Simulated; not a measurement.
Forms of SiSbTe3: one energy to predict

Method: DFT PBE, scalar-relativistic, plane waves, PAW. All cells share a 420 eV cutoff and Γ-centred k meshes spaced at most about 0.3 Å⁻¹ (about 0.25 or finer for metals, 2π included). No spin polarisation.

These are static total energies at zero pressure. Rows are sorted by volume; energies count from the lowest form computed. Coordination counts all near atoms (for each partner element, those within 1.25 times its shortest distance or 1.15 times the sum of covalent radii, where it is the nearest in units of that sum or under 1.3; a plus sign parts groups by distance over the sum of covalent radii; the shortest distance is added where it exceeds 1.18 times the sum of covalent radii; a slash parts the counts of unlike sites).

```csv
row,form,source,atoms,coordination,V (Å³/atom),gap on mesh (eV),ΔE (meV/atom)
1,"cubic perovskite type, Pm-3m",invented,5,"Si 6, Sb 12 from 3.7 Å, Te 2",29.2,0,?
2,Cm,invented,5,"Si 5, Sb 3, Te 2/11",37.0,0,0
3,"cubic perovskite type, Pm-3m",invented,5,"Si 12 from 4.0 Å, Sb 6, Te 2",37.1,0,788
4,P-6m2,invented,5,"Si 6 from 3.1 Å, Sb 3, Te 3/1+3",38.0,0,372
5,R3m,invented,5,"Si 3, Sb 3+3, Te 2+1",45.6,0,118
```

The cell of row 1:

```
CELL_PARAMETERS angstrom
5.26679 0.00000 0.00000
0.00000 5.26679 0.00000
0.00000 0.00000 5.26679
ATOMIC_POSITIONS crystal
Si 0.00000 0.00000 0.00000
Sb 0.50000 0.50000 0.50000
Te 0.50000 0.00000 0.00000
Te 0.00000 0.50000 0.00000
Te 0.00000 0.00000 0.50000
```

Problem. How far above the lowest form does the open row lie?

Solution. 0.33 eV/atom, which puts it above row 5 and below row 4. Counting all near atoms, row 1 has Si 6, Sb 12 from 3.7 Å, Te 2 and the lowest form (row 2) has Si 5, Sb 3, Te 2/11. Shaken at random and relaxed again, this cell falls into a cell with space group Cm (No. 8), 0.33 eV/atom lower and the lowest form computed, so it is a saddle point or a shallow minimum.

An observed structure of this formula, if there is one, may be missing.

No dispersion correction is applied, so the spacing and binding between layers, chains or molecules are poorly described (R3m, P-6m2), and this can change margins and order among such cells. These runs have no spin–orbit coupling, which can matter for Sb and Te. In Cm, R3m, Pm-3m at 29.2 Å³/atom, P-6m2, Pm-3m at 37.1 Å³/atom an odd number of electrons in the primitive cell allows no gap without spin; a larger cell or a magnetic state could open one. Cells without such a test can be saddle points. Some candidate types were left out of the draw beforehand, so a known form may be missing.
